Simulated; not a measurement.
## How the conductance of Co/BN/Ni changes with thickness

Aim: the conductance of Co/BN/Ni junctions as the barrier thickens. The lower electrode is Co hcp(0001), the upper one Ni fcc(111); the barrier is BN zinc blende(111) (whole bilayers). In the first transport cell, after relaxation, the nearest pair of electrode and barrier is Co–N at 1.95 Å, along the normal, at the lower face and Ni–B at 2.40 Å, at a slant, at the upper one. All share a net of side 2.528 Å, which strains the lower electrode by +1.5 %, the upper one by +1.6 % and the barrier by -1.5 %, against typed lattice constants near PBE's. The first steps treat the bulk electrodes alone.

Calculated with an electronic-structure code; PBE DFT, plane waves, PAW files, in the first sound run; inputs show where later runs differ.

## (1) The structure

The structure is hexagonal, space group P6_3/mmc (No. 194). Conventional cell: a = 2.528 Å, b = 2.528 Å, c = 3.987 Å, α = 90.00°, β = 90.00°, γ = 120.00°. Nearest to Co lie 12 Co at 2.47 to 2.53 Å.

## (2) The strained electrode, 2 atoms, electrode Co hcp(0001)

The electrode is held to the junction's net and relaxed along the normal; its spacing is used for the ideal lead layers.

The input, input.yaml:

```yaml
crystal:
  lattice:
    - [2.528, 0.0, 0.0]
    - [-1.264, 2.1893122208, 0.0]
    - [0.0, 0.0, 3.9869485944]
  atoms:
    - { symbol: Co, position: [0.0, 0.0, 0.0], spin: 1.7 }
    - { symbol: Co, position: [0.3333333333, 0.6666666667, 0.5], spin: 1.7 }
magnetization:
  spin_polarized: true
kpoints:
  mp_grid: { grid: [18, 18, 8] }
scf:
  occupations: { method: fermi_dirac, width: 0.1 }
  max_iter: 150
hamiltonian:
  xc: pbe
relax:
  f_tol: 0.01
  max_steps: 40
  cell: { fix: [a, b, angles] }
```

On the command line:

```console
$ dft run input.yaml --threads 4 --pin off --max-ram 12288MiB --backend cpu --events-out ev --progress --plain --runs-dir out
```

Numbers of over 12 decimals in the logs are rounded to 6 here.

The program printed:

```text
Engine: dft, x86_64-unknown-linux-gnu
Pseudopotentials: kind: paw
Pseudopotential: Co, paw, valence charge 17, recommended cutoff 420 eV (normal), Co.paw
Functional definition: PBE
  parameter kappa = 0.804
  parameter beta = 0.066725
  exchange = pbe_x(kappa = kappa, mu = beta*pi^2/3)
  correlation = pbe_c(beta = beta)
Crystal: 2 atoms, lattice volume = 22.066 Å³
Basis set: ecut = 420 eV, 439 PW (Γ), exchange–correlation on 36×36×54 points (8 copies of the dense FFT grid, shifted against one another)
Bands: 23, of which v1, the nominal top of the filled ones, is band 17 counted from 1 (16 counted from 0)
Symmetry: 24 space group operations
Space group: P63/mmc (ITA 194), of the structure as read, at distance tolerance 2.8e-5 Å
Magnetic group: BNS 194.263 (UNI 1493), of the structure as read, at distance tolerance 2.8e-5 Å
k-points: 185 of 2592
Non-local potential: Co, projectors of the file, l = 0: 3, l = 1: 2, l = 2: 3, l = 3: 1
PAW form: soft (Blöchl's): semilocal exchange-correlation on the pseudo side does not see the compensation charge
PAW one-centre angular grid: Co, 590 points (default); XC on 64 Gauss nodes
Initial density: superposition of atomic densities (chi_scale 0.1, normalization cell)
Starting moments: Σ|m| = 3.4 μB on 2 of 2 sites
Initial wavefunctions: pseudopotential atomic-orbital guess
Functional: x = pbe(κ = 0.804, μ = 0.219515), c = pbe(β = 0.066725)
SCF iter   1: F=—  HF=-10251.685576 eV  |F-HF|=—  |Δ(HF+E_count)|=         —  Δρ=9.93e-2 (↑3.34e-2 ↓9.93e-2)  dr2=2.23e0  dr2_m=2.25e-1  M=3.258 μB ∫|m|=3.395 μB  β_m=0.30  ethr=3.10e-3  ⟨swp⟩=4.9  Hψ=31150  notcnv=0
Mixer restart at iter 1: flushing history
preconditioner: auto → none  [metal: Δε(μ)=0.008 eV  Ē_g=8.937 eV  σ=0.100 eV  W_gap=0.02  n_scr=8 (ndim 8)  ℏωp=33.5 eV  f_vac=0.000  D(μ)=2.07/eV (n_scr^D=22)  sad-step TF]
SCF iter   2: F=—  HF=-10251.002125 eV  |F-HF|=—  |Δ(HF+E_count)|=   6.83e-1  Δρ=4.47e-2 (↑2.12e-2 ↓4.47e-2)  dr2=1.41e-1  dr2_m=2.06e-1  M=3.305 μB ∫|m|=3.484 μB  β_m=0.37  ethr=3.10e-3  ⟨swp⟩=2.6  Hψ=16150  notcnv=0  defer=37
SCF iter   3: F=—  HF=-10251.640542 eV  |F-HF|=—  |Δ(HF+E_count)|=         —  Δρ=3.15e-2 (↑3.15e-2 ↓2.13e-2)  dr2=1.12e-2  dr2_m=1.38e-1  M=3.364 μB ∫|m|=3.605 μB  β_m=0.37  ethr=4.14e-4  ⟨swp⟩=2.0  Hψ=10669  notcnv=0  defer=37
Mixer restart at iter 3: flushing history
SCF iter   4: F=—  HF=-10251.962788 eV  |F-HF|=—  |Δ(HF+E_count)|=   3.22e-1  Δρ=2.02e-2 (↑2.02e-2 ↓1.05e-2)  dr2=1.08e-2  dr2_m=4.73e-2  M=3.325 μB ∫|m|=3.593 μB  β_m=0.64  ethr=3.29e-5  ⟨swp⟩=2.4  Hψ=16688  notcnv=0  defer=37
SCF iter   5: F=—  HF=-10252.302605 eV  |F-HF|=—  |Δ(HF+E_count)|=   3.40e-1  Δρ=2.21e-3 (↑2.13e-3 ↓2.21e-3)  dr2=1.43e-3  dr2_m=5.16e-4  M=3.244 μB ∫|m|=3.568 μB  β_m=0.82  ethr=3.18e-5  ⟨swp⟩=2.0  Hψ=17555  notcnv=0  defer=37
SCF iter   6: F=—  HF=-10252.320609 eV  |F-HF|=—  |Δ(HF+E_count)|=   1.80e-2  Δρ=5.78e-3 (↑5.48e-3 ↓5.78e-3)  dr2=1.58e-2  dr2_m=5.06e-5  M=3.226 μB ∫|m|=3.562 μB  β_m=0.54  ethr=4.19e-6  ⟨swp⟩=2.0  Hψ=16730  notcnv=0  defer=37  recentre
SCF iter   7: F=—  HF=-10252.319034 eV  |F-HF|=—  |Δ(HF+E_count)|=   1.58e-3  Δρ=9.26e-4 (↑7.93e-4 ↓9.26e-4)  dr2=3.55e-4  dr2_m=3.08e-5  M=3.225 μB ∫|m|=3.562 μB  β_m=0.77  ethr=4.19e-6  ⟨swp⟩=2.0  Hψ=15565  notcnv=0  defer=37
SCF iter   8: F=—  HF=-10252.320704 eV  |F-HF|=—  |Δ(HF+E_count)|=   1.67e-3  Δρ=7.42e-4 (↑4.63e-4 ↓7.42e-4)  dr2=1.88e-4  dr2_m=8.77e-6  M=3.219 μB ∫|m|=3.559 μB  β_m=0.88  ethr=1.05e-6  ⟨swp⟩=2.0  Hψ=11872  notcnv=0  defer=37
SCF iter   9: F=—  HF=-10252.320862 eV  |F-HF|=—  |Δ(HF+E_count)|=   1.57e-4  Δρ=2.22e-5 (↑1.53e-5 ↓2.22e-5)  dr2=1.52e-7  dr2_m=4.22e-9  M=3.217 μB ∫|m|=3.558 μB  β_m=0.84  ethr=5.52e-7  ⟨swp⟩=2.1  Hψ=12139  notcnv=0  defer=37
SCF iter  10: F=—  HF=-10252.320862 eV  |F-HF|=—  |Δ(HF+E_count)|=   3.56e-7  Δρ=8.53e-6 (↑8.53e-6 ↓6.39e-6)  dr2=7.94e-9  dr2_m=8.46e-10  M=3.217 μB ∫|m|=3.558 μB  β_m=0.77  ethr=4.47e-10  ⟨swp⟩=2.3  Hψ=14831  notcnv=0  defer=37
SCF iter  11: F=-10252.320862 eV  HF=-10252.320862 eV  |F-HF|=1.69e-9  |Δ(HF+E_count)|=  1.49e-10  Δρ=3.61e-6 (↑3.61e-6 ↓3.30e-6)  dr2=2.39e-9  dr2_m=1.36e-10  M=3.217 μB ∫|m|=3.558 μB  ethr=2.34e-11  ⟨swp⟩=2.0  Hψ=23218  notcnv=0
SCF 1 converged in 11 iterations: F = -10252.320862 eV  dr2 = 2.39e-9
  greatest PAW one-centre occupation: 1.001 electrons in one spin orbital (limit 2), on the Co atom at site 1 (counted from 0), in its partial waves of l = 1
relax step   1: F+E_penalty+E_count = -10252.32086189 eV  Δ(F+E_penalty+E_count) = +0.000e0 eV  max|allowed force component| = 2.776e-17 eV/Å  Δτ_max = 0.0000 Å  P = -3.079 GPa  Ω = 22.066 Å³  fix = [a, b, alpha, beta, gamma]  reactions: a -5.512, b -5.512 GPa  (11 SCF iters, dr2 threshold 1.00e-7 eV, accepted)
Crystal: 2 atoms, lattice volume = 22.112 Å³
Initial density: handed on by an earlier stage of this run
Starting moments: Σ|m| = 3.4 μB on 2 of 2 sites; this step starts from the density that it was given
Initial wavefunctions: those handed on with the density
iter 1 solved again at ethr=2.14e-7 eV; its pass at ethr=3.10e-3 eV (dr2=7.28e-5 eV) is discarded
SCF iter   1: F=—  HF=-10252.321213 eV  |F-HF|=—  |Δ(HF+E_count)|=         —  Δρ=5.59e-4 (↑5.59e-4 ↓2.97e-4)  dr2=9.05e-5  dr2_m=7.36e-6  M=3.219 μB ∫|m|=3.562 μB  β_m=0.65  ethr=2.14e-7  ⟨swp⟩=2.0  Hψ=39964  notcnv=0
preconditioner: auto → none  [metal: Δε(μ)=0.019 eV  Ē_g=9.341 eV  σ=0.100 eV  W_gap=0.05  n_scr=2 (ndim 8)  ℏωp=33.5 eV  f_vac=0.000  D(μ)=1.80/eV (n_scr^D=22)]
SCF iter   2: F=—  HF=-10252.321210 eV  |F-HF|=—  |Δ(HF+E_count)|=   2.79e-6  Δρ=5.89e-4 (↑5.89e-4 ↓5.31e-4)  dr2=1.33e-4  dr2_m=5.12e-7  M=3.219 μB ∫|m|=3.562 μB  β_m=0.29  ethr=2.14e-7  ⟨swp⟩=2.0  Hψ=15139  notcnv=0
SCF iter   3: F=—  HF=-10252.321181 eV  |F-HF|=—  |Δ(HF+E_count)|=   2.91e-5  Δρ=1.61e-4 (↑5.88e-5 ↓1.61e-4)  dr2=2.52e-6  dr2_m=1.40e-6  M=3.219 μB ∫|m|=3.562 μB  β_m=0.65  ethr=2.14e-7  ⟨swp⟩=2.6  Hψ=14558  notcnv=0
SCF iter   4: F=—  HF=-10252.321200 eV  |F-HF|=—  |Δ(HF+E_count)|=   1.93e-5  Δρ=8.57e-5 (↑2.01e-5 ↓8.57e-5)  dr2=1.33e-6  dr2_m=3.53e-7  M=3.220 μB ∫|m|=3.563 μB  β_m=0.83  ethr=7.40e-9  ⟨swp⟩=2.0  Hψ=14917  notcnv=0
SCF iter   5: F=—  HF=-10252.321204 eV  |F-HF|=—  |Δ(HF+E_count)|=   4.19e-6  Δρ=1.05e-5 (↑1.02e-5 ↓1.05e-5)  dr2=9.47e-9  dr2_m=1.49e-8  M=3.221 μB ∫|m|=3.564 μB  β_m=0.89  ethr=3.91e-9  ⟨swp⟩=2.0  Hψ=14917  notcnv=0
SCF iter   6: F=-10252.321204 eV  HF=-10252.321204 eV  |F-HF|=2.50e-8  |Δ(HF+E_count)|=   1.25e-8  Δρ=8.67e-6 (↑8.67e-6 ↓7.46e-6)  dr2=3.11e-8  dr2_m=3.79e-10  M=3.221 μB ∫|m|=3.564 μB  ethr=2.79e-11  ⟨swp⟩=1.1  Hψ=24993  notcnv=0
SCF 2 converged in 6 iterations: F = -10252.321204 eV  dr2 = 3.11e-8
relax step   2: F+E_penalty+E_count = -10252.32120416 eV  Δ(F+E_penalty+E_count) = -3.423e-4 eV  max|allowed force component| = 2.776e-17 eV/Å  Δτ_max = 0.0000 Å  P = -3.511 GPa  Ω = 22.112 Å³  energy of the carried Pulay correction = -5.163e-5 eV  fix = [a, b, alpha, beta, gamma]  reactions: a -5.744, b -5.744 GPa  (6 SCF iters, dr2 threshold 2.00e-7 eV, accepted)
Crystal: 2 atoms, lattice volume = 22.165 Å³
iter 1 solved again at ethr=2.83e-7 eV; its pass at ethr=3.10e-3 eV (dr2=9.62e-5 eV) is discarded
SCF iter   1: F=—  HF=-10252.321316 eV  |F-HF|=—  |Δ(HF+E_count)|=         —  Δρ=6.43e-4 (↑6.43e-4 ↓3.42e-4)  dr2=1.20e-4  dr2_m=9.52e-6  M=3.224 μB ∫|m|=3.568 μB  β_m=0.65  ethr=2.83e-7  ⟨swp⟩=2.0  Hψ=39964  notcnv=0
preconditioner: auto → none  [metal: Δε(μ)=0.003 eV  Ē_g=9.325 eV  σ=0.100 eV  W_gap=0.01  n_scr=2 (ndim 8)  ℏωp=33.5 eV  f_vac=0.000  D(μ)=1.81/eV (n_scr^D=22)]
SCF iter   2: F=—  HF=-10252.321312 eV  |F-HF|=—  |Δ(HF+E_count)|=   4.06e-6  Δρ=6.74e-4 (↑6.74e-4 ↓6.08e-4)  dr2=1.75e-4  dr2_m=6.65e-7  M=3.223 μB ∫|m|=3.567 μB  β_m=0.29  ethr=2.83e-7  ⟨swp⟩=2.0  Hψ=15142  notcnv=0
SCF iter   3: F=—  HF=-10252.321274 eV  |F-HF|=—  |Δ(HF+E_count)|=   3.86e-5  Δρ=1.82e-4 (↑6.63e-5 ↓1.82e-4)  dr2=3.24e-6  dr2_m=1.79e-6  M=3.224 μB ∫|m|=3.568 μB  β_m=0.65  ethr=2.83e-7  ⟨swp⟩=2.6  Hψ=14529  notcnv=0
SCF iter   4: F=—  HF=-10252.321298 eV  |F-HF|=—  |Δ(HF+E_count)|=   2.43e-5  Δρ=9.65e-5 (↑2.28e-5 ↓9.65e-5)  dr2=1.65e-6  dr2_m=4.69e-7  M=3.225 μB ∫|m|=3.569 μB  β_m=0.83  ethr=9.53e-9  ⟨swp⟩=2.0  Hψ=14910  notcnv=0
SCF iter   5: F=—  HF=-10252.321303 eV  |F-HF|=—  |Δ(HF+E_count)|=   5.36e-6  Δρ=1.19e-5 (↑1.11e-5 ↓1.19e-5)  dr2=1.36e-8  dr2_m=1.69e-8  M=3.226 μB ∫|m|=3.569 μB  β_m=0.87  ethr=4.85e-9  ⟨swp⟩=2.0  Hψ=14917  notcnv=0
SCF iter   6: F=-10252.321303 eV  HF=-10252.321303 eV  |F-HF|=2.77e-8  |Δ(HF+E_count)|=   1.43e-8  Δρ=9.24e-6 (↑9.24e-6 ↓7.87e-6)  dr2=3.52e-8  dr2_m=5.46e-10  M=3.226 μB ∫|m|=3.569 μB  ethr=4.01e-11  ⟨swp⟩=1.1  Hψ=24936  notcnv=0
SCF 3 converged in 6 iterations: F = -10252.321303 eV  dr2 = 3.52e-8
relax step   3: F+E_penalty+E_count = -10252.32130339 eV  Δ(F+E_penalty+E_count) = -9.923e-5 eV  max|allowed force component| = 3.007e-17 eV/Å  Δτ_max = 0.0000 Å  P = -3.999 GPa  Ω = 22.165 Å³  energy of the carried Pulay correction = -1.105e-4 eV  fix = [a, b, alpha, beta, gamma]  reactions: a -6.005, b -6.005 GPa  (6 SCF iters, dr2 threshold 2.00e-7 eV, accepted)
Initial wavefunctions: pseudopotential atomic-orbital guess (no wavefunctions were taken with the density)
iter 1 solved again at ethr=5.46e-9 eV; its pass at ethr=3.10e-3 eV (dr2=1.86e-6 eV) is discarded
SCF iter   1: F=—  HF=-10252.321417 eV  |F-HF|=—  |Δ(HF+E_count)|=         —  Δρ=2.38e-5 (↑1.73e-5 ↓2.38e-5)  dr2=6.82e-8  dr2_m=1.18e-8  M=3.226 μB ∫|m|=3.569 μB  β_m=0.65  ethr=5.46e-9  ⟨swp⟩=3.8  Hψ=59099  notcnv=0
preconditioner: auto → none  [metal: Δε(μ)=0.013 eV  Ē_g=9.323 eV  σ=0.100 eV  W_gap=0.03  n_scr=2 (ndim 8)  ℏωp=33.5 eV  f_vac=0.000  D(μ)=1.81/eV (n_scr^D=22)]
SCF iter   2: F=—  HF=-10252.321417 eV  |F-HF|=—  |Δ(HF+E_count)|=   6.38e-9  Δρ=5.67e-6 (↑5.67e-6 ↓5.05e-6)  dr2=3.10e-9  dr2_m=2.64e-9  M=3.226 μB ∫|m|=3.569 μB  β_m=0.58  ethr=2.01e-10  ⟨swp⟩=1.9  Hψ=11989  notcnv=0
SCF iter   3: F=—  HF=-10252.321417 eV  |F-HF|=—  |Δ(HF+E_count)|=   2.47e-8  Δρ=5.54e-6 (↑5.54e-6 ↓3.65e-6)  dr2=6.66e-9  dr2_m=4.09e-10  M=3.226 μB ∫|m|=3.569 μB  β_m=0.49  ethr=9.13e-12  ⟨swp⟩=2.0  Hψ=15208  notcnv=0
SCF iter   4: F=—  HF=-10252.321417 eV  |F-HF|=—  |Δ(HF+E_count)|=   1.94e-9  Δρ=1.98e-6 (↑1.03e-6 ↓1.98e-6)  dr2=1.25e-9  dr2_m=1.20e-10  M=3.226 μB ∫|m|=3.569 μB  β_m=0.74  ethr=9.13e-12  ⟨swp⟩=2.0  Hψ=14910  notcnv=0
SCF iter   5: F=—  HF=-10252.321417 eV  |F-HF|=—  |Δ(HF+E_count)|=   6.75e-9  Δρ=1.21e-6 (↑3.07e-7 ↓1.21e-6)  dr2=2.64e-10  dr2_m=7.75e-11  M=3.226 μB ∫|m|=3.569 μB  β_m=0.87  ethr=3.67e-12  ⟨swp⟩=2.5  Hψ=14547  notcnv=0
SCF iter   6: F=—  HF=-10252.321417 eV  |F-HF|=—  |Δ(HF+E_count)|=   1.75e-9  Δρ=1.52e-7 (↑1.52e-7 ↓1.17e-7)  dr2=3.54e-13  dr2_m=3.47e-12  M=3.226 μB ∫|m|=3.569 μB  β_m=0.89  ethr=1.00e-12  ⟨swp⟩=2.0  Hψ=14924  notcnv=0
SCF iter   7: F=-10252.321417 eV  HF=-10252.321417 eV  |F-HF|=1.82e-12  |Δ(HF+E_count)|=  9.09e-12  Δρ=3.25e-8 (↑3.25e-8 ↓2.48e-8)  dr2=4.41e-13  dr2_m=1.28e-14  M=3.226 μB ∫|m|=3.569 μB  ethr=1.00e-12  ⟨swp⟩=3.8  Hψ=32305  notcnv=0
SCF 4 converged in 7 iterations: F = -10252.321417 eV  dr2 = 4.41e-13
relax step   4: F+E_penalty+E_count = -10252.32141738 eV  Δ(F+E_penalty+E_count) = -1.140e-4 eV  max|allowed force component| = 1.850e-17 eV/Å  Δτ_max = 0.0000 Å  P = -3.992 GPa  Ω = 22.165 Å³  fix = [a, b, alpha, beta, gamma]  reactions: a -6.002, b -6.002 GPa  stress off target by 2.75e-2 GPa on what of the cell is left free  SCF on the basis re-selected at this cell (its energy is not comparable with the rows above)  (7 SCF iters)
basis re-selected at this cell: Δ(F+E_penalty+E_count) = -1.140e-4 eV, ΔP = +0.007 GPa vs the last step (what re-selecting the basis moved, of the pressure what is left beyond the Pulay correction that the steps carried, after the strain that the cell walked since its last selection, with what the two solves' SCF thresholds leave and, on support functions, any second-order correction that the steps lacked; it is no m [...]
SCF converged after 7 iterations
Magnetization: 3.2258 μB (18.6129 up, 15.3871 down)
Absolute magnetization: 3.5705 μB (∫|ρ↑−ρ↓|, with the PAW one-centre terms)
Spin contamination: 0.0598 ħ² per cell (⟨S²⟩ above its minimum at these occupations)
Per-site moments (μB) at R_I (Å): [(1.692399, 1.022122), (1.692399, 1.022122)]
Free energy (F): -10252.321417 eV
Harris-Foulkes:  -10252.321417 eV  (|F-HF|=1.82e-12)
Internal energy: -10252.260116 eV  (E = F + TS)
E sigma→0 (E₀):  -10252.290766 eV
Entropy (-TS):   -0.061302 eV (-30.651 meV/atom)
Fermi energy:    18.224241 eV
--- Per-component energies (eV) ---
  E_band       = -502.758421
  E_kinetic    = 906.041628
  E_local      = -5727.028787  (includes V_loc(G=0)·N_el)
  E_nonlocal   = 908.487079
  E_hartree    = 2398.195041
  E_xc         = -317.543269
  E_vxc        = -409.735338  (∫ρ·V_xc dr)
  E_paw        = -3030.268462  (= ΣΔE_a)
  E_vpaw       = -976.913301  (= ΣTr[D̂ρ^β])
  E_aug_tail   = 0.000151  (compensation charges beyond the density's cutoff)
  E_ewald      = -5390.143497
  E_smearing   = -0.061302  (= −TS)
  E_closure    = -0.000000  (closes the sum)
  Σ components = -10252.321417   (vs F -10252.321417, Δ=0.00e0)
--- Forces (eV/Å), atoms counted from 1 ---
  atom   1  Co    -0.00000000     0.00000000     0.00000000
  atom   2  Co     0.00000000    -0.00000000    -0.00000000
  max |Σ_I F_I| component: 1.39e-17 eV/Å
--- Stress (GPa, compression-positive) ---
       -6.001716      -0.000000      -0.000000
       -0.000000      -6.001716      -0.000000
       -0.000000      -0.000000       0.027508
  P = ⅓ Tr σ = -3.9920 GPa (-39.920 kbar)
--- Relaxed structure (3 steps of the walk, 3 accepted, 1 SCFs on fresh bases) ---
  F+E_penalty+E_count = -10252.32141738 eV   max|allowed force component| = 1.850e-17 eV/Å   (the final SCF, on the basis selected at the relaxed cell)
  cell:  # Å, volume = 22.1649 Å³
    - [2.528000, 0, 0.0]
    - [-1.264000, 2.189312, 0.0]
    - [0.0, 0.0, 4.004793]
  atoms:
    - { symbol: Co, position: [9.251858539620032e-18, -5.0885221963063393e-17, 0.0] }
    - { symbol: Co, position: [0.333333, 0.666667, 0.500000] }
```

Wall time 7.4 s (4 threads of Intel Xeon 6975P-C (Granite Rapids), shared host); peak memory 0.56 GiB.

Relaxation path:

```
step  energy less that of the first step (eV)  largest force component (eV/Å)  pressure (GPa)  volume (Å³)
   1                                   0.0000                          0.0000           -3.08        22.07
   2                                  -0.0003                          0.0000           -3.51        22.11
   3                                  -0.0004                          0.0000           -4.00        22.16
  4*                                  -0.0006                          0.0000           -3.99        22.16
```

Relaxation steps marked * repeat the geometry before them on a plane-wave basis chosen anew for their cell, so energy and pressure can jump there.

Forces are held to the 24 operations that the run works with; a distortion that breaks them can't arise in this run.

```
conventional cell, symmetrised  before  after  change
                         a (Å)   2.528  2.528  +0.0 %
                         b (Å)   2.528  2.528  +0.0 %
                         c (Å)   3.987  4.005  +0.4 %
              volume (Å³/atom)   11.03  11.08  +0.4 %
```

Final coordinates:

```xyz
2
Lattice="2.5280 0.0000 0.0000 -1.2640 2.1893 0.0000 0.0000 0.0000 4.0048" Properties=species:S:1:pos:R:3 pbc="T T T"
Co    0.0000    0.0000    0.0000
Co    0.0000    1.4595    2.0024
```

Numbers from this step:

```
free energy            : -10252.3214 eV
Fermi energy           : 18.22 eV
magnetization          : 3.226 μB
absolute magnetization : 3.571 μB
pressure               : -3.992 GPa
```

[end of part 1 of 10]

[Logs are printed without paths, hosts, clocks, repeated set-up lines and the standing remarks that a program may print on its own settings, such as how far it seeks lower states.]

[Hosts, paths, dates, database ids (printed as entryN), source tags and the programs' standing remarks are cut or masked in the printed files.]
